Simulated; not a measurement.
TaP:

```
Ta P
1.0
     0.00000    2.78673    2.78673
     2.78673    0.00000    2.78673
     2.78673    2.78673    0.00000
Ta P
1 1
Direct
  0.00000 0.00000 0.00000
  0.75000 0.75000 0.75000
```

The cell was built by a generator and needn't be a form met in nature.

```yaml
Program: an electronic-structure code
Task: relaxation of cell and atoms
Functional: PBEsol0
Potentials_or_basis: built-in PAW
Cutoff: "420 eV (not typed: the program's choice for these potentials)"
k_mesh: 4 × 4 × 4
Occupations: fermi-dirac, width 0.05 eV
Spin: no spin polarisation
```

At the start: volume 21.64 Å³/atom.

Question: How do energy, volume and symmetry change on relaxing?

Answer: It ends after 5 steps and the volume is 20.76 Å³/atom (-4.1 %); space group F-43m (No. 216, to 0.05 Å).

The path:
```csv
step,energy change (eV),largest force (eV/Å),volume (Å³)
1,0.0000,0.0000,43.28
2,-0.0278,0.0000,40.95
3,-0.0310,0.0000,41.55
4,-0.0310,0.0000,41.51
5,-0.0306,0.0000,41.51
```

Final structure:
```yaml
crystal:
  lattice:
    - [0.00000, 2.74824, 2.74824]
    - [2.74824, 0.00000, 2.74824]
    - [2.74824, 2.74824, 0.00000]
  atoms:
    - { symbol: Ta, position: [0.00000, 0.00000, 0.00000] }
    - { symbol: P, position: [0.75000, 0.75000, 0.75000] }
```

Caveat: the k mesh is coarse (spacing up to 0.49 Å⁻¹), so the values aren't converged, least of all with exact exchange; the plane-wave basis is chosen anew once the cell has moved, so the energies of steps on either side of that aren't comparable; the PAW data sets come from PBE, with cores solved anew for the run's functional, which leaves a small shift of forces and pressure.

Time and hardware: the PBEsol0 cell relaxation behind this (2 atoms in its input) took 99 s of wall time on one NVIDIA H100 GPU, with 2 threads of AMD EPYC 7R13 (Zen 3). The host was shared, so the time is rough. The program was a development build.
